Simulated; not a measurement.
Zr: changes ranked by their effect on the pressure

```yaml
crystal:
  lattice:
    - [-1.78744, 1.78744, 1.78744]
    - [1.78744, -1.78744, 1.78744]
    - [1.78744, 1.78744, -1.78744]
  atoms:
    - { symbol: Zr, position: [0.00000, 0.00000, 0.00000] }
```

Conventional cell: a = 3.575 Å, b = 3.575 Å, c = 3.575 Å, α = 90.00°, β = 90.00°, γ = 90.00°. Zr (atom 1) has 8 Zr at 3.10 Å as nearest neighbours.

The cell was built from the bcc type and relaxed in the same program, and has space group Im-3m; it needn't be a known or the stable phase.

The calculation used DFT, PBE, all-electron LAPW, scalar-relativistic.

Settings: a Γ-centred 16×16×16 k mesh, Fermi–Dirac smearing of 0.05 eV, basis error target 0.25 meV/atom, no spin polarisation.

In this reference run the pressure is 0.0 GPa (positive in compression). Each change below is made alone, on the same k mesh, with fractional coordinates held unless an atom is moved; x, y and z are the Cartesian axes.

Order the changes by the shift of the pressure, most negative first.
A. z strained by -4 % at fixed volume
B. functional r2scan
C. volume scaled by 1.025
D. functional pbesol
E. functional lda
F. no relativity

E (-6.8 GPa), D (-3.9 GPa), C (-2.1 GPa), F (-0.6 GPa), A (+0.1 GPa), B (+0.5 GPa).

Run times: 7 timed runs behind this needed 11 to 24 s of wall time each (median 14 s), on one thread of various AMD EPYC and Arm Neoverse processors. Launch command: `dft run input.yaml --threads 1 --pin off --max-ram 2048MiB --backend cpu --events-out ev --progress --plain --runs-dir out`. The hosts were shared, so the times are rough. The program was a development build.
